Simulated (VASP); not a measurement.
# AlGaAs2 (R3m) in VASP: a series of runs

Aim: see how the results for AlGaAs2 move with the level of theory and the settings. Levels: PBEsol, r2SCAN. Tasks: molecular dynamics, single point.

All numbers are computed with VASP 6.6.1; they aren't measurements. Logs are shortened: lines on timing, memory, paths and dates and some standing lists are left out, and cuts for length are marked.

## 1. Starting point

The structure is trigonal, space group R3m (No. 160). The conventional cell has a = 4.013 Å, b = 4.013 Å, c = 19.637 Å, α = 90.00°, β = 90.00°, γ = 120.00°. Al (site symmetry 3m) is surrounded by 4 As at 2.45 to 2.46 Å. Ga (site symmetry 3m) has 4 As at 2.46 Å as nearest neighbours. As (site symmetry 3m) has 3 Al at 2.45 Å and 1 Ga at 2.46 Å as nearest neighbours. As (site symmetry 3m) has 1 Al at 2.46 Å and 3 Ga at 2.46 Å as nearest neighbours.

The cell was built by a generator and needn't be a form met in nature.

## 2. Molecular dynamics, PBEsol

The input, INCAR:

```
ALGO = Fast ; ANDERSEN_PROB = 0.0
EDIFF = 1E-5 ; ENCUT = 520
GGA = PS ; IBRION = 0
ISIF = 2 ; ISMEAR = -1
ISYM = 0 ; LASPH = True
LCHARG = True ; LREAL = False
LWAVE = False ; MDALGO = 1
NBANDS = 21 ; NELM = 100
NELMIN = 4 ; NSW = 40
POTIM = 3.0 ; PREC = Accurate
RANDOM_SEED = 9896 0 0 ; SIGMA = 0.112
TEBEG = 1300.0 ; TEEND = 1300.0
```

The input, KPOINTS:

```
k-points
0
Gamma
  4 4 4
```

The input, POSCAR:

```
AlGaAs2
1.0
    2.0066904829      1.1585632905      6.5457005996
   -2.0066904829      1.1585632905      6.5457005996
    0.0000000000     -2.3171265810      6.5457005996
Al Ga As
1 1 2
Direct
    1.0003262827      0.0003262827      0.0003262827
    0.4998281803      0.4998281803      0.4998281803
    0.3747295485      0.3747295485      0.3747295485
    0.8751159884      0.8751159884      0.8751159884
```

Potentials or basis: VASP PAW PBE potentials, release 64 (Al, Ga_d, As).

Launch:

```
cat potpaw_PBE.64/Al/POTCAR potpaw_PBE.64/Ga_d/POTCAR potpaw_PBE.64/As/POTCAR > POTCAR
mpirun -np 1 vasp_std > vasp.out
```

OUTCAR:

```text
EDIFF = 1E-5
   ENCUT = 520
   GGA = PS
   IBRION = 0
   ISIF = 2
   ISMEAR = -1
   ISYM = 0
   LASPH = True
   LREAL = False
   NELM = 100
   NELMIN = 4
   NSW = 40
   POTIM = 3.0
   PREC = Accurate
   TEBEG = 1300.0

 ion  position               nearest neighbor table
   1  0.000  0.000  0.000-   3 2.45   3 2.45   3 2.45   4 2.46
   2  0.500  0.500  0.500-   3 2.46   4 2.46   4 2.46   4 2.46
   3  0.375  0.375  0.375-   1 2.45   1 2.45   1 2.45   2 2.46
   4  0.875  0.875  0.875-   1 2.46   2 2.46   2 2.46   2 2.46

IMPORTANT INFORMATION: All symmetrisations will be switched off!
NOSYMM: (Re-)initialisation of all symmetry stuff for point group C_1.

----------------------------------------------------------------------------------------

                                     Primitive cell

  volume of cell :      91.3077

  direct lattice vectors                    reciprocal lattice vectors
     2.006690483  1.158563291  6.545700600     0.249166478  0.143856333  0.050924012
    -2.006690483  1.158563291  6.545700600    -0.249166478  0.143856333  0.050924012
     0.000000000 -2.317126581  6.545700600     0.000000000 -0.287712666  0.050924012

  length of vectors
     6.943721764  6.943721764  6.943721764     0.292184588  0.292184588  0.292184588

  position of ions in fractional coordinates (direct lattice)
     0.000326283  0.000326283  0.000326283
     0.499828180  0.499828180  0.499828180
     0.374729548  0.374729548  0.374729548
     0.875115988  0.875115988  0.875115988

  ion indices of the primitive-cell ions
   primitive index   ion index
                 1           1
                 2           2
                 3           3
                 4           4

----------------------------------------------------------------------------------------

 KPOINTS: k-points

Automatic generation of k-mesh.
 Grid dimensions read from file:
 generate k-points for:    4    4    4

 Generating k-lattice:

  Cartesian coordinates                     Fractional coordinates (reciprocal lattice)
     0.062291619  0.035964083  0.012731003     0.250000000 -0.000000000  0.000000000
    -0.062291619  0.035964083  0.012731003    -0.000000000  0.250000000  0.000000000
     0.000000000 -0.071928167  0.012731003     0.000000000  0.000000000  0.250000000

  Length of vectors
     0.073046147  0.073046147  0.073046147

  Shift w.r.t. Gamma in fractional coordinates (k-lattice)
     0.000000000  0.000000000  0.000000000

 Subroutine IBZKPT returns following result:
 ===========================================

 Found     36 irreducible k-points:

 Following reciprocal coordinates:
            Coordinates               Weight
  0.000000  0.000000  0.000000      1.000000
  0.250000 -0.000000  0.000000      2.000000
 -0.000000  0.250000  0.000000      2.000000
  0.000000  0.000000  0.250000      2.000000
  0.500000 -0.000000  0.000000      1.000000
 -0.000000  0.500000  0.000000      1.000000
[... 16 lines left out ...]
  0.250000  0.250000  0.250000      2.000000
  0.500000  0.250000  0.250000      2.000000
 [... further k-points ...]
   k-points           NKPTS =     36   k-points in BZ     NKDIM =     36   number of bands    NBANDS=     21
   number of dos      NEDOS =    301   number of ions     NIONS =      4
   total plane-waves  NPLWV = 157464
   dimension x,y,z NGX =    54 NGY =   54 NGZ =   54
   dimension x,y,z NGXF=   108 NGYF=  108 NGZF=  108
   ions per type =               1   1   2
   NGX,Y,Z   is equivalent  to a cutoff of  12.93, 12.93, 12.93 a.u.
   NGXF,Y,Z  is equivalent  to a cutoff of  25.86, 25.86, 25.86 a.u.
 SYSTEM =  unknown system
   PREC   = accura    normal or accurate (medium, high low for compatibility)
   ISTART =      0    job   : 0-new  1-cont  2-samecut
   ICHARG =      2    charge: 1-file 2-atom 10-const
   ISPIN  =      1    spin polarized calculation?
   LNONCOLLINEAR =      F non collinear calculations
   LSORBIT =      F    spin-orbit coupling
   LASPH  =      T    aspherical Exc in radial PAW
[... 44 lines left out ...]

  FORCE on cell =-STRESS in cart. coord.  units (eV):
  Direction    XX          YY          ZZ          XY          YZ          ZX
  --------------------------------------------------------------------------------------
  -------------------------------------------------------------------------------------
  Total        0.3236406      0.3236475     -0.2212833      0.0000982      0.0000196      0.0000367
  in kB        5.6789245      5.6790446     -3.8828587      0.0017228      0.0003433      0.0006437
  external PRESSURE =       2.4917035 kB  Pullay stress =       0.0000000 kB
[... 121 lines left out ...]
  ENERGY OF THE ELECTRON-ION-THERMOSTAT SYSTEM (eV)
  ---------------------------------------------------
% ion-electron   TOTEN  =       -18.943506  see above
  kinetic energy EKIN   =         0.455273
  kin. lattice  EKIN_LAT=         0.000000  (temperature 1174.04 K)
  nose potential ES     =         0.000000
  nose kinetic   EPS    =         0.000000
  ---------------------------------------------------
  total energy   ETOTAL =       -18.488233 eV

[... ionic steps 4 to 37 ...]

--------------------------------------- Ionic step       38  -------------------------------------------

 number of electron      26.0000001 magnetization

------------------------ aborting loop because EDIFF is reached ----------------------------------------

  FORCE on cell =-STRESS in cart. coord.  units (eV):
  Direction    XX          YY          ZZ          XY          YZ          ZX
  --------------------------------------------------------------------------------------
  -------------------------------------------------------------------------------------
  Total        1.3074604      1.1713898      0.0768245      0.1249127      0.0302487     -0.3082140
  in kB       22.9420169     20.5543854      1.3480402      2.1918447      0.5307742     -5.4082338
  external PRESSURE =      14.9481475 kB  Pullay stress =       0.0000000 kB
[... 73 lines left out ...]
  ENERGY OF THE ELECTRON-ION-THERMOSTAT SYSTEM (eV)
  ---------------------------------------------------
% ion-electron   TOTEN  =       -18.566550  see above
  kinetic energy EKIN   =         0.082498
  kin. lattice  EKIN_LAT=         0.000000  (temperature  212.74 K)
  nose potential ES     =         0.000000
  nose kinetic   EPS    =         0.000000
  ---------------------------------------------------
  total energy   ETOTAL =       -18.484052 eV

--------------------------------------- Ionic step       40  -------------------------------------------

 number of electron      26.0000001 magnetization

 Free energy of the ion-electron system (eV)
  ---------------------------------------------------
  ext. energy  EPLUGINS =         0.00000000
  ---------------------------------------------------
  free energy    TOTEN  =       -18.59981092 eV

  energy without entropy =      -18.58800239  energy(sigma->0) =      -18.59390666

 E-fermi :   4.5800     XC(G=0):  -9.4467

 val. band max:        4.4628463826   @ k =   0.0000   0.0000   0.0000
 cond. band min:       4.7155286882   @ k =   0.5000   0.5000   0.0000
 fundamental gap:      0.2526823056
 Fermi energy:         4.5799765531

 k-point     1 :       0.0000    0.0000    0.0000
  band No.  band energies     occupation
      1     -10.8389      2.00000
      2     -10.7953      2.00000
      3     -10.7814      2.00000
      4     -10.7293      2.00000
      5     -10.7141      2.00000
      6      -8.5498      2.00000
[... 550 lines left out ...]
      5     -10.7178      2.00000
      6      -7.7712      2.00000
[... 13 lines left out ...]
     20      10.3283      0.00000
     21      10.6048      0.00000

 [... further k-points ...]

------------------------ aborting loop because EDIFF is reached ----------------------------------------

  FORCE on cell =-STRESS in cart. coord.  units (eV):
  Direction    XX          YY          ZZ          XY          YZ          ZX
  --------------------------------------------------------------------------------------
  -------------------------------------------------------------------------------------
  Total        1.0160787      1.1655941     -0.0437193      0.0155000      0.0584886     -0.1970700
  in kB       17.8291400     20.4526876     -0.7671431      0.2719785      1.0262991     -3.4579889
  external PRESSURE =      12.5048948 kB  Pullay stress =       0.0000000 kB
[... 25 lines left out ...]
  ENERGY OF THE ELECTRON-ION-THERMOSTAT SYSTEM (eV)
  ---------------------------------------------------
% ion-electron   TOTEN  =       -18.599811  see above
  kinetic energy EKIN   =         0.115653
  kin. lattice  EKIN_LAT=         0.000000  (temperature  298.24 K)
  nose potential ES     =         0.000000
  nose kinetic   EPS    =         0.000000
  ---------------------------------------------------
  total energy   ETOTAL =       -18.484158 eV
```

It took 30 min on 1 thread of AMD EPYC 9R45 (Zen 5), shared host; peak memory 0.48 GiB.

Step by step:
```csv
step,potential energy change (eV),largest force (eV/Å),pressure (GPa),volume (Å³),temperature (K)
1,0.0000,0.0181,0.25,91.31,1300
2,0.0120,0.4401,0.24,91.31,1268
3,0.0483,0.9329,0.34,91.31,1174
4,0.1075,1.4600,0.51,91.31,1022
5,0.1842,1.9954,0.87,91.31,826
6,0.2696,2.5123,1.18,91.31,608
7,0.3524,2.9725,1.43,91.31,397
8,0.4201,3.3379,1.66,91.31,224
9,0.4620,3.5729,1.81,91.31,118
10,0.4714,3.6512,1.83,91.31,94
11,0.4471,3.5643,1.73,91.31,155
12,0.3942,3.3214,1.51,91.31,290
13,0.3225,2.9496,1.22,91.31,472
14,0.2442,2.4868,0.93,91.31,672
15,0.1710,1.9765,0.67,91.31,859
16,0.1120,1.4621,0.43,91.31,1010
17,0.0729,1.0009,0.30,91.31,1111
18,0.0553,0.6587,0.23,91.31,1157
19,0.0576,0.7666,0.24,91.31,1152
20,0.0762,0.9111,0.32,91.31,1106
21,0.1061,1.0189,0.42,91.31,1030
22,0.1425,1.0870,0.55,91.31,937
23,0.1810,1.2086,0.65,91.31,839
24,0.2183,1.3111,0.79,91.31,744
25,0.2524,1.3811,0.91,91.31,656
26,0.2823,1.4302,0.95,91.31,580
27,0.3081,1.4700,1.08,91.31,513
28,0.3303,1.5094,1.21,91.31,456
29,0.3499,1.5538,1.14,91.31,405
30,0.3680,1.6038,1.25,91.31,359
31,0.3854,1.6571,1.38,91.31,314
32,0.4025,1.7076,1.39,91.31,270
33,0.4194,1.7493,1.49,91.31,226
34,0.4351,1.7761,1.53,91.31,186
35,0.4482,1.7845,1.57,91.31,153
36,0.4562,1.7711,1.58,91.31,132
37,0.4565,1.7361,1.55,91.31,132
38,0.4467,1.6809,1.49,91.31,157
39,0.4253,1.6089,1.40,91.31,213
40,0.3920,1.5241,1.25,91.31,298
```

Caveat: the k mesh is coarse (spacing up to 0.46 Å⁻¹), so the values aren't converged; the PAW data sets were made with another functional, which shifts forces and pressure a little.

## 3. Single point, r2SCAN

The input, POSCAR:

```
AlGaAs2
1.0
    2.0066904829      1.1585632905      6.5457005996
   -2.0066904829      1.1585632905      6.5457005996
    0.0000000000     -2.3171265810      6.5457005996
Al Ga As
1 1 2
Direct
    0.9999773707      0.0079534303     -0.0076091547
    0.4938059149      0.5002388950      0.5036866935
    0.3728382627      0.3711683489      0.3783797378
    0.8852611919      0.8771652747      0.8671626413
```

The input, INCAR.step1:

```
SYSTEM = AlGaAs2
PREC     = Accurate       ! precision mode
ENCUT    = 520            ! plane-wave cutoff, eV
ISMEAR   = -1             ! smearing method
SIGMA    = 0.02           ! smearing width, eV
LREAL    = .FALSE.        ! projectors in reciprocal space
LASPH    = .TRUE.         ! aspherical terms in the spheres
NELM     = 100            ! most SCF steps
NBANDS   = 21             ! bands
GGA      = PE             ! functional
ALGO     = Normal         ! electronic algorithm
EDIFF    = 1E-4           ! SCF threshold, eV
LWAVE    = .TRUE.         ! write WAVECAR
LCHARG   = .FALSE.        ! write CHGCAR
```

The input, INCAR.step2:

```
SYSTEM = AlGaAs2
PREC     = Accurate       ! precision mode
ENCUT    = 520            ! plane-wave cutoff, eV
EDIFF    = 1E-7           ! SCF threshold, eV
ISMEAR   = -1             ! smearing method
SIGMA    = 0.02           ! smearing width, eV
LREAL    = .FALSE.        ! projectors in reciprocal space
LASPH    = .TRUE.         ! aspherical terms in the spheres
NELM     = 100            ! most SCF steps
ALGO     = Normal         ! electronic algorithm
ISIF     = 2              ! what is computed and relaxed
LWAVE    = .FALSE.        ! write WAVECAR
LCHARG   = .TRUE.         ! write CHGCAR
METAGGA  = R2SCAN         ! meta-GGA
LMIXTAU  = .TRUE.       
LELF     = .TRUE.         ! ELF
LVHAR    = .TRUE.       
NBANDS   = 21             ! bands
ISTART   = 1
```

The input, KPOINTS:

```
regular mesh
0
G
  4 4 4
  0 0 0
```

Potentials or basis: VASP PAW PBE potentials, release 64 (Al, Ga_d, As).

Launch:

```
cat potpaw_PBE.64/Al/POTCAR potpaw_PBE.64/Ga_d/POTCAR potpaw_PBE.64/As/POTCAR > POTCAR
cp INCAR.step1 INCAR
mpirun -np 1 vasp_std > vasp.out
cp INCAR.step2 INCAR
mpirun -np 1 vasp_std > vasp.out
```

Wall time 8.8 min (1 thread of AMD EPYC 9R45 (Zen 5), shared host); peak memory 0.44 GiB.

It converged, with:

| Item | Value |
| --- | --- |
| Free energy | -49.5800 eV |
| Pressure | 0.3 GPa |
| Largest force | 0.609 eV/Å |
| Band gap on the k mesh | 1.24 eV, direct |

Forces on the atoms (eV/Å):
```
Al   0.181 -0.388  0.138
Ga   0.272  0.369  0.138
As  -0.168  0.407  0.096
As  -0.285 -0.388 -0.372
```

Stress tensor (GPa, compression positive):
```
 0.23  0.48 -0.37
 0.48  0.43  0.03
-0.37  0.03  0.12
```

Levels at points of the mesh, in eV from the valence-band top:
| k point | band 10 | band 11 | band 12 | band 13 | band 14 | band 15 | band 16 | band 17 |
| --- | --- | --- | --- | --- | --- | --- | --- | --- |
| (0.00, 0.00, 0.00) | -1.13 | -0.24 | -0.13 | 0.00 | 1.24 | 2.32 | 4.14 | 4.20 |
| (0.50, 0.00, 0.00) | -3.23 | -3.15 | -2.07 | -1.86 | 2.50 | 2.82 | 5.04 | 5.31 |
| (0.00, 0.50, 0.00) | -3.26 | -3.14 | -2.12 | -1.90 | 2.44 | 2.71 | 5.10 | 5.38 |
| (0.00, 0.00, 0.50) | -3.37 | -3.02 | -2.03 | -1.95 | 2.52 | 2.66 | 5.05 | 5.41 |
| (0.50, 0.50, 0.00) | -2.62 | -2.62 | -1.22 | -1.07 | 1.44 | 1.65 | 2.50 | 4.78 |
| (0.50, 0.00, 0.50) | -2.65 | -2.60 | -1.22 | -1.10 | 1.45 | 1.68 | 2.45 | 4.78 |
| (0.00, 0.50, 0.50) | -2.66 | -2.60 | -1.20 | -1.07 | 1.45 | 1.76 | 2.45 | 4.82 |
| (0.50, 0.50, 0.50) | -1.03 | -0.84 | -0.64 | -0.39 | 1.98 | 2.68 | 4.78 | 4.85 |

Caveat: the k mesh is coarse (spacing up to 0.46 Å⁻¹), so the values aren't converged; the PAW data sets were made with another functional, which shifts forces and pressure a little.

## 4. Single point, r2SCAN

The input, POSCAR:

```
AlGaAs2
1.0
    2.0066904829      1.1585632905      6.5457005996
   -2.0066904829      1.1585632905      6.5457005996
    0.0000000000     -2.3171265810      6.5457005996
Al Ga As
1 1 2
Direct
    1.0024126080      0.0033512096     -0.0038085800
    0.4946219985      0.4980375726      0.5056685071
    0.3743687813      0.3711490521      0.3761601120
    0.8850554064      0.8811748876      0.8652119386
```

The input, INCAR.step1:

```
  PREC = Accurate
  ENCUT = 520
  ISMEAR = -1
  SIGMA = 0.02
  LREAL = False
  LASPH = True
  NELM = 100
  NBANDS = 21
  GGA = PE
  ALGO = Normal
  EDIFF = 1E-4
  LWAVE = True
  LCHARG = False
```

The input, INCAR.step2:

```
  PREC = Accurate
  ENCUT = 520
  EDIFF = 1E-6
  ISMEAR = -1
  SIGMA = 0.02
  LREAL = False
  LASPH = True
  NELM = 100
  ALGO = Normal
  ISIF = 2
  LWAVE = False
  LCHARG = False
  METAGGA = R2SCAN
  LMIXTAU = True
  NBANDS = 21
  ISTART = 1
```

The input, KPOINTS:

```
Automatic mesh
0
Gamma
  4 4 4
```

Launch:

```
cat potpaw_PBE.64/Al/POTCAR potpaw_PBE.64/Ga_d/POTCAR potpaw_PBE.64/As/POTCAR > POTCAR
cp INCAR.step1 INCAR
mpirun -np 1 vasp_std > vasp.out
cp INCAR.step2 INCAR
mpirun -np 1 vasp_std > vasp.out
```

Wall time 9 min (1 thread of AMD EPYC 9R45 (Zen 5), shared host); peak memory 0.43 GiB.

The run converged. Its results:

```yaml
Free_energy: -49.5795 eV
Pressure: 0.3 GPa
Largest_force: 0.679 eV/Å
Band_gap_on_the_k_mesh: 1.22 eV, direct
```

Forces on the atoms (eV/Å):
```
Al   0.082 -0.204  0.091
Ga   0.141  0.472  0.134
As  -0.082  0.227  0.218
As  -0.142 -0.495 -0.443
```

Stress tensor (GPa, compression positive):
```
 0.59  0.23 -0.18
 0.23  0.18 -0.19
-0.18 -0.19  0.00
```

Levels at points of the mesh, in eV from the valence-band top:
| k point | band 9 | band 10 | band 11 | band 12 | band 13 | band 14 | band 15 | band 16 | band 17 | band 18 |
| --- | --- | --- | --- | --- | --- | --- | --- | --- | --- | --- |
| (0.00, 0.00, 0.00) | -1.27 | -1.22 | -0.27 | -0.20 | 0.00 | 1.22 | 2.27 | 4.11 | 4.18 | 4.23 |
| (0.50, 0.00, 0.00) | -5.56 | -3.26 | -3.17 | -2.14 | -1.86 | 2.44 | 2.79 | 4.99 | 5.30 | 6.42 |
| (0.00, 0.50, 0.00) | -5.53 | -3.27 | -3.17 | -2.16 | -1.88 | 2.41 | 2.74 | 5.02 | 5.33 | 6.39 |
| (0.00, 0.00, 0.50) | -5.58 | -3.39 | -3.05 | -2.11 | -1.99 | 2.45 | 2.61 | 5.01 | 5.42 | 6.24 |
| (0.50, 0.50, 0.00) | -6.09 | -2.67 | -2.63 | -1.22 | -1.15 | 1.39 | 1.61 | 2.46 | 4.77 | 4.89 |
| (0.50, 0.00, 0.50) | -6.04 | -2.67 | -2.65 | -1.26 | -1.09 | 1.41 | 1.68 | 2.42 | 4.74 | 4.99 |
| (0.00, 0.50, 0.50) | -6.05 | -2.68 | -2.64 | -1.23 | -1.09 | 1.40 | 1.72 | 2.42 | 4.78 | 5.01 |
| (0.50, 0.50, 0.50) | -3.66 | -1.05 | -0.95 | -0.68 | -0.37 | 1.97 | 2.62 | 4.77 | 4.81 | 4.97 |

Caveat: the k mesh is coarse (spacing up to 0.46 Å⁻¹), so the values aren't converged; the PAW data sets were made with another functional, which shifts forces and pressure a little. r2SCAN opens gaps a little over a GGA but as a rule still falls short of measured ones.
